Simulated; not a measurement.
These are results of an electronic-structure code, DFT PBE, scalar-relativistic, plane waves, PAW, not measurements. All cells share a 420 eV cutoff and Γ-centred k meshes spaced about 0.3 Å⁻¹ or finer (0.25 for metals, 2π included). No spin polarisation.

These are static total energies at zero pressure.

Two forms of La6YO were relaxed alike.

A.

Space group R-3m:H (No. 166). a = 3.731 Å, b = 3.731 Å, c = 64.459 Å, α = 90.00°, β = 90.00°, γ = 120.00°
```json
{"atom": "La", "site": "6c", "symmetry": "3m", "x": "0.3333", "y": "0.6667", "z": "0.9540"}
{"atom": "La", "site": "6c", "symmetry": "3m", "x": "0.6667", "y": "0.3333", "z": "0.9075"}
{"atom": "La", "site": "6c", "symmetry": "3m", "x": "0.0000", "y": "0.0000", "z": "0.8551"}
{"atom": "Y", "site": "3a", "symmetry": "-3m", "x": "0.0000", "y": "0.0000", "z": "0.0000"}
{"atom": "O", "site": "3b", "symmetry": "-3m", "x": "0.6667", "y": "0.3333", "z": "0.8333"}
```

B.

Space group P-3m1 (No. 164). a = 3.744 Å, b = 3.744 Å, c = 21.403 Å, α = 90.00°, β = 90.00°, γ = 120.00°
```json
{"atom": "La", "site": "2d", "symmetry": "3m.", "x": "0.6667", "y": "0.3333", "z": "0.5654"}
{"atom": "La", "site": "2d", "symmetry": "3m.", "x": "0.3333", "y": "0.6667", "z": "0.1387"}
{"atom": "La", "site": "2c", "symmetry": "3m.", "x": "0.0000", "y": "0.0000", "z": "0.2790"}
{"atom": "Y", "site": "1a", "symmetry": "-3m.", "x": "0.0000", "y": "0.0000", "z": "0.0000"}
{"atom": "O", "site": "1b", "symmetry": "-3m.", "x": "0.0000", "y": "0.0000", "z": "0.5000"}
```

**Question.** Which form is favoured at zero pressure, and by what margin per atom?

**Answer.** A is lower, by 10 meV/atom. A has space group R-3m (No. 166), 32.4 Å³/atom and no gap on its mesh; B has space group P-3m1 (No. 164), 32.5 Å³/atom and no gap. Counting La or Y atoms around O (for each partner element, those within 1.25 times its shortest distance or 1.15 times the sum of covalent radii, where it is the nearest in units of that sum or under 1.3), A and B both have O 6. Both come from trial cells of a structure search, whose lowest cell (R-3, 32.6 Å³/atom) lies 17 meV/atom below the lower of the two.

The k mesh leaves some 4 meV/atom of noise in the energy of each metallic cell. A magnetic state wasn't ruled out in cells without spin, among them R-3m, P-3m1. With atoms moved at random, B came back. A had no clear such test and can be a saddle point. Some candidate types were left out of the draw beforehand, so a known form may be missing.

Time and hardware: 3 of the runs behind this (PBE cell relaxation; inputs of 8 atoms) took 2.4 to 12 min of wall time each, on one thread of Intel Xeon Platinum 8375C (Ice Lake). Launch command: `dft run input.yaml --threads 1 --pin off --max-ram 2560MiB --backend cpu --events-out ev --progress --plain --runs-dir out`. The hosts were shared with other jobs. The program was a development build.
